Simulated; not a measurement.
Computed with DFT PBE, scalar-relativistic, plane waves, PAW. Cutoff 420 eV, Γ-centred meshes of about 0.25 Å⁻¹ or finer for metals and 0.3 Å⁻¹ for insulators (2π included), Gaussian smearing. No spin polarisation.

Relaxed structures of TaIr2PtAu3, with energies over the first row. Coordination counts all near atoms (those within 1.25 times the shortest distance at each site; a plus sign parts nearer from farther groups; a slash parts the counts of unlike sites).

```tsv
#	form	sites	V (Å³/atom)	coordination	ΔE (meV/atom)
1	P4mm	Ta 1b; Ir 2c; Pt 1b; Au 2c, 1a	17.9	Ta 4+4, Ir 10, Pt 12, Au 10/12	0
2	P4mm	Ta 1b; Ir 1a, 1a; Pt 1a; Au 2c, 1b	17.8	Ta 9, Ir 9/10, Pt 9, Au 8/9	195
```

A further structure, relaxed alike:

```
Ta Ir Pt Au
1.0
     3.91925    0.00000    0.00000
     0.00000    3.91925    0.00000
     0.00000    0.00000    8.16302
Ta Ir Pt Au
1 2 1 3
Direct
  0.00000 0.00000 0.92644
  0.50000 0.00000 0.12726
  0.00000 0.50000 0.12726
  0.50000 0.50000 0.37433
  0.00000 0.00000 0.39734
  0.50000 0.00000 0.66558
  0.00000 0.50000 0.66558
```

Problem. Where does it fall in the ranking, and at what energy?

Solution. It is the lowest, 28 meV/atom below row 1, with space group P4mm (No. 99) and 17.9 Å³/atom. Counting all near atoms, this cell and row 1 both have Ta 4+4, Ir 10, Pt 12, Au 10/12. Around Ta lie 4 Ir at 2.55 Å and 4 Au at 2.89 Å; Ir is surrounded by 2 Ta at 2.55 Å, 4 Ir at 2.77 Å, 2 Pt at 2.81 Å and 2 Au at 2.95 Å; Pt has 4 Au at 2.78 Å, 4 Ir at 2.81 Å and 4 Au at 3.08 Å; Au on a site of symmetry 4mm is surrounded by 4 Pt at 2.78 Å, 4 Au at 2.94 Å and 4 Ir at 2.95 Å; 1 more site not described.

For metals, differences of a few meV/atom aren't resolved. These runs have no spin–orbit coupling, which can matter for Au, Ir, Pt and Ta. Trial moments fell under 0.15 μB along the way in P4mm; another start might hold them. With atoms moved at random, the further cell came back. Row 1 and row 2 had no clear such test and can be saddle points. Some candidate types were left out of the draw beforehand, so a known form may be missing.

Wall times, where recorded: PBE single point (3 runs, 7 atoms), 42 to 82 s each on one thread; PBE cell relaxation (3 runs, 7 atoms), 3.3 to 5.9 min each on one thread; PBE phonon run, 25 min on 3 threads. They ran on Arm Neoverse V1. Launch command of the longest: `dft run input.yaml --threads 3 --pin off --max-ram 7680MiB --backend cpu --events-out ev --progress --plain --runs-dir out`. Each time covers all that its run computed. The hosts were shared with other jobs. The program was a development build.
